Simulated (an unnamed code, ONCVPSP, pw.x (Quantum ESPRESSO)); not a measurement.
**From atom to crystal: ONCV potential for tungsten (W)**

ONCVPSP 4.0.1.1 (patched build) input, shortened (lines: element, Z, core and valence counts, functional; n l f; lmax; l rc ep ncon nbas qcut; lloc lpopt rc5 dvloc0; l nproj debl; icmod fcfact rcfact), PBEsol, scalar-relativistic:

```
  W 74.00   10    5  -116133      upf
    1    0    2.00
    2    0    2.00
    2    1    6.00
    3    0    2.00
    3    1    6.00
    3    2   10.00
    4    0    2.00
    4    1    6.00
    4    2   10.00
    4    3   14.00
    5    0    2.00
    5    1    6.00
    5    2    4.00
    6    0    1.00
    6    1    1.00
    2
    0    1.90    0.00    4    8    5.20
    1    1.70    0.00    3    7    7.60
    2    2.50    0.00    4    9    6.70
    4    5    1.25    9.50
    0    2    3.30
    1    2    0.70
    2    1    2.30
    3    2.75    1.50
```

Atomic tests: cutoffs needed: 17 Ha and 23 Ha (the cutoffs (Ha) at which the residual kinetic energy of the hardest occupied pseudo-wave falls to 1 and 0.1 mHa per electron); ghost test: no bound ghost flagged; no localised positive-energy state flagged; largest excitation error: -10 meV (all-electron minus pseudo) for 5s2 5p6 5d4 6s0 6p0, out of 4 test configurations.

Crystal test: fcc W in pw.x 7.5, no spin, 14³ k-points, Fermi–Dirac smearing 0.01 Ry, cutoffs 55/220 Ry. The reference is all-electron LAPW (unnamed code) with the same functional, mesh and smearing; V0 and B0 come from Birch–Murnaghan fits to the pressures at five volumes. Errors are pseudo minus all-electron; Δ is the rms difference of the E(V) curves that follow from these fits, minima aligned, over ±6 % about the mean V0. Mesh and smearing are coarse, so the numbers serve the comparison and aren't converged zero-temperature values; the lattice is a test structure that the element need not adopt.

```json
{"V (Å³/atom)": "15.195", "P all-electron (GPa)": "17.15", "P pseudo (GPa)": "14.35"}
{"V (Å³/atom)": "15.595", "P all-electron (GPa)": "8.12", "P pseudo (GPa)": "5.61"}
{"V (Å³/atom)": "15.995", "P all-electron (GPa)": "0.14", "P pseudo (GPa)": "-2.12"}
{"V (Å³/atom)": "16.395", "P all-electron (GPa)": "-6.90", "P pseudo (GPa)": "-8.95"}
{"V (Å³/atom)": "16.795", "P all-electron (GPa)": "-13.11", "P pseudo (GPa)": "-14.96"}
```

All-electron: a0 = 4.000 Å (V0 = 16.00 Å³/atom), B0 = 298.8 GPa.

Pseudopotential: mean pressure error (GPa): -2.30; a0 (Å): 3.990; a0 error (%): -0.26; B0 error (%): -0.1; Δ (meV/atom): 8.1.

Question: At the middle volume, how do free energy and pressure move when the wave cutoff is lowered (ecutrho kept at four times it)?

Answer:

```
cutoff (Ry)  shift of F (meV/atom)  shift of P (GPa)
         25                 +530.6             -9.88
         33                 +231.4             -6.52
         44                  +27.5             -1.98
```

The run at the middle volume (104 k-points, 7 iterations) took about 8.1 s on one core of a shared host (Neoverse-V2, 96 threads, 742 GiB, load 23).
